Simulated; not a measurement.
Method: DFT PBE, scalar-relativistic, plane waves, PAW. All cells share a 420 eV cutoff and Γ-centred k meshes spaced at most about 0.3 Å⁻¹ (about 0.25 or finer for metals, 2π included). No spin polarisation in the final relaxations.

Formation energies are uncorrected and refer to the elements' standard structures at the same level.

A relaxed structure of In2GaAs3 has 27.65 Å³/atom, −0.26 eV/atom against the elements, no gap on its mesh:

```cif
data_structure
_symmetry_space_group_name_H-M 'P3m1'
_symmetry_Int_Tables_number 156
_cell_length_a 4.2728
_cell_length_b 4.2728
_cell_length_c 10.4922
_cell_angle_alpha 90.000
_cell_angle_beta 90.000
_cell_angle_gamma 120.000
_cell_volume 165.89
loop_
_atom_site_label
_atom_site_type_symbol
_atom_site_symmetry_multiplicity
_atom_site_Wyckoff_symbol
_atom_site_fract_x
_atom_site_fract_y
_atom_site_fract_z
_atom_site_occupancy
In1 In 1 a 0.00000 0.00000 0.99467 1
In2 In 1 c 0.66667 0.33333 0.33971 1
Ga1 Ga 1 b 0.33333 0.66667 0.66727 1
As1 As 1 b 0.33333 0.66667 0.90437 1
As2 As 1 c 0.66667 0.33333 0.59514 1
As3 As 1 a 0.00000 0.00000 0.24883 1
```

**Question.** Predict cell, energy and gap of Al2GaAs3 with the same space group and Wyckoff sites.

**Answer.** Al2GaAs3 has a = 4.054 Å, c = 9.935 Å: 23.57 Å³/atom, −0.441 eV/atom against the elements, a gap of 0.95 eV on its mesh. The volume per atom changes by -14.8 % and the formation energy by -0.19 eV/atom (from unrounded values). The gap opens. Covalent radii: In 1.42 Å, Al 1.21 Å; electronegativities 1.78 and 1.61. The cell follows the size of the atom. Al on its first site has 4 As at 2.48 Å; Al on its second site is surrounded by 4 As at 2.48 Å; Ga has 4 As at 2.49 Å; As on its first site has 3 Al at 2.48 Å and 1 Ga at 2.49 Å; 2 more sites not described.

```
Al Ga As
1.0
     4.05395    0.00000    0.00000
    -2.02698    3.51082    0.00000
     0.00000    0.00000    9.93483
Al Ga As
2 1 3
Direct
  0.33333 0.66667 0.66672
  0.66667 0.33333 0.33369
  0.00000 0.00000 0.99958
  0.00000 0.00000 0.74916
  0.33333 0.66667 0.41669
  0.66667 0.33333 0.08415
```

The two cells were relaxed from separate starts that ended on the same group and sites; neither need be the stable form of its compound. Kohn–Sham gaps at this level usually fall short of measured ones. The zero gap of In2GaAs3 P3m1 may come from the functional, which often closes small gaps. The reference form of As is held partly by dispersion forces, which this level lacks. Cells relaxed within their symmetry can be saddle points.

Cost: of two of the runs behind this (PBE cell relaxation; inputs of 6 atoms), the shorter took 3.8 min of wall time and the longer 6.8 min, on one thread of Intel Xeon at 2.5 GHz (Skylake/Cascade Lake). Launch command: `dft run input.yaml --threads 1 --pin off --max-ram 2560MiB --backend cpu --events-out ev --progress --plain --runs-dir out`. The hosts were shared, so the times are rough. The program was a development build.
